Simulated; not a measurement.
## Relaxing lutetium (diamond)

These are results of an electronic-structure code, DFT, LDA (PW92), plane waves (420 eV) with PAW, scalar-relativistic, not measurements. (PAW data from PBE, frozen cores regenerated.)

k-point mesh 8×8×8, Fermi-Dirac smearing 0.1 eV, no spin polarisation. Cell and atoms relax.

Starting structure:

```xyz
2
Lattice="0.0000 3.4148 3.4148 3.4148 0.0000 3.4148 3.4148 3.4148 0.0000" Properties=species:S:1:pos:R:3 pbc="T T T"
Lu    0.8537    0.8537    0.8537
Lu    5.9759    5.9759    5.9759
```

**Question.** The pressure at the start is 0.2 GPa. By how much does the volume change?

**Answer.** From 39.82 to 40.96 Å³ per atom, 2.9 %. The final cell has a = 6.894 Å.

**Question.** How much energy does the relaxation gain?

**Answer.** 0.8 meV per atom.

Path of the relaxation (the plane waves are chosen anew near the end, which can shift the energy a little):

| step | E − E(final) (meV/atom) | V (Å³/atom) | P (GPa) | max force (eV/Å) |
| --- | --- | --- | --- | --- |
| 0 | 0.79 | 39.820 | 0.22 | 0.000 |
| 1 | 0.46 | 40.148 | 0.15 | 0.000 |
| 2 | 0.20 | 40.956 | 0.00 | 0.000 |
| 3 | 0.00 | 40.956 | 0.01 | 0.000 |

The run behind this (2 atoms in its input) took 9 s of wall time on 2 threads (processor not recorded). The program was a development build.
